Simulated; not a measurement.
Computed with DFT PBE, scalar-relativistic, plane waves, PAW. Settings: cutoff 420 eV, Γ-centred meshes spaced at most about 0.3 Å⁻¹, and about 0.25 Å⁻¹ or finer for metals (2π included), Gaussian smearing. No spin polarisation in the final relaxations.

These are static total energies at zero pressure.

Compare these two cells of Hf5Te, each relaxed at this level.

A.

```cif
data_structure
_symmetry_space_group_name_H-M 'R-3m:H'
_symmetry_Int_Tables_number 166
_cell_length_a 5.8666
_cell_length_b 5.8666
_cell_length_c 13.8842
_cell_angle_alpha 90.000
_cell_angle_beta 90.000
_cell_angle_gamma 120.000
_cell_volume 413.84
loop_
_atom_site_label
_atom_site_type_symbol
_atom_site_symmetry_multiplicity
_atom_site_Wyckoff_symbol
_atom_site_fract_x
_atom_site_fract_y
_atom_site_fract_z
_atom_site_occupancy
Hf1 Hf 6 c 0.33333 0.66667 0.78180 1
Hf2 Hf 9 e 0.50000 0.50000 0.00000 1
Te1 Te 3 b 0.33333 0.66667 0.16667 1
```

B.

```cif
data_structure
_symmetry_space_group_name_H-M 'F-43m'
_symmetry_Int_Tables_number 216
_cell_length_a 8.2728
_cell_length_b 8.2728
_cell_length_c 8.2728
_cell_angle_alpha 90.000
_cell_angle_beta 90.000
_cell_angle_gamma 90.000
_cell_volume 566.19
loop_
_atom_site_label
_atom_site_type_symbol
_atom_site_symmetry_multiplicity
_atom_site_Wyckoff_symbol
_atom_site_fract_x
_atom_site_fract_y
_atom_site_fract_z
_atom_site_occupancy
Hf1 Hf 4 c 0.25000 0.25000 0.25000 1
Hf2 Hf 16 e 0.12202 0.37798 0.87798 1
Te1 Te 4 a 0.00000 0.00000 0.00000 1
```

Question: Which placement of the atoms is lower in energy, and by how much?

Answer: A is lower, by 0.32 eV/atom. The two share one framework of sites and differ in which element sits where. A has space group R-3m (No. 166), 23.0 Å³/atom and no gap on its mesh; B has space group F-43m (No. 216), 23.6 Å³/atom and no gap. Counting Hf atoms around Te (those within 1.25 times the shortest such distance or 1.15 times the sum of covalent radii; a plus sign parts nearer from farther groups), A has Te 6+6 and B has Te 16. Both come from invented guesses.

These runs have no spin–orbit coupling, which can matter for Hf and Te. A magnetic state wasn't ruled out in cells without spin, among them R-3m, F-43m. Cells relaxed within their symmetry can be saddle points.

Of two of the runs behind this (PBE cell relaxation; inputs of 6 atoms), the shorter took 3 min of wall time and the longer 12 min, on one thread of Intel Xeon at 2.7 GHz. Launch command: `dft run input.yaml --threads 1 --pin off --max-ram 2560MiB --backend cpu --events-out ev --progress --plain --runs-dir out`. The hosts were shared with other jobs. The program was a development build.
